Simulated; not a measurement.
**Equation of state of strontium, bcc**

All numbers below come from an electronic-structure code, DFT, PBE, plane waves (420 eV) with PAW, scalar-relativistic.

The cell is scaled uniformly from the relaxed one, with fractional coordinates and shape fixed. Energies are extrapolated to zero smearing, pressures are those at the given smearing. Magnetic state: spin not included.

```tsv
V (Å³/atom)	E − E₀ (meV/atom)	P (GPa)
47.730	30.3	1.82
49.900	11.8	1.11
52.069	2.3	0.52
54.239	0.1	0.02
56.409	3.9	-0.40
58.578	12.6	-0.75
60.748	25.5	-1.05
```

Question: Fit a third-order Birch-Murnaghan equation.

Answer: V₀ = 53.90 Å³/atom, B₀ = 11.3 GPa, B₀′ = 3.7.

Time and hardware: 7 timed runs behind this (PBE equation of state) took 2.7 to 5.4 s of wall time each (median 3.7 s), on one thread (processor not recorded). The program was a development build.
